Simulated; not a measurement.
A relaxed cell of Sc3Ge is given with its symmetry left out. The cell was found from a structure generator's guess, not taken from experiment.

Theory: DFT PBE, scalar-relativistic, plane waves, PAW. Cutoff 420 eV, Γ-centred mesh, Gaussian smearing, collinear spin.

```xyz
4
Lattice="4.3643 0.0000 0.0000 0.0000 4.3643 0.0000 0.0000 0.0000 4.3643" Properties=species:S:1:pos:R:3 pbc="T T T"
Sc    0.0000    0.0000    2.1822
Sc    0.0000    2.1822    0.0000
Sc    2.1822    0.0000    0.0000
Ge    2.1822    2.1822    2.1822
```

The zero of energy is the elements' standard structures at the same level; no fitted shifts are applied.

Q: Find its symmetry and describe it.

A: Pm-3m (No. 221), the Cu3Au (L1_2) type. Conventional cell: a = 4.364 Å. Sc has 4 Ge at 3.09 Å and 8 Sc at 3.09 Å; around Ge lie 12 Sc at 3.09 Å.

Q: What is its formation energy per atom?

A: −0.40 eV/atom. Whether it is stable depends on the other phases of the system, which aren't compared here.

Q: Is it a metal?

A: Yes, bands cross the Fermi level on the 12×12×12 mesh.

Q: Which magnetic moments does it keep?

A: 0.48 μB per atom net, the space between the atoms included; by site: Sc 0.5 (×3) μB.

The last run used collinear spin, a 12×12×12 mesh for its 4-atom cell and Gaussian smearing of 0.10 eV. Another magnetic order may lie lower. A structure relaxed within its symmetry needn't be a true minimum.

Wall time of the runs with 4 atoms in the input, where recorded: PBE single point (2 runs), 3.1 to 10 s each; PBE cell relaxation (2 runs), 33 s to 5.1 min each. They ran on one thread of Arm Neoverse V1. The times give a sense of scale, and aren't a controlled comparison. The hosts were shared with other jobs. The program was a development build.
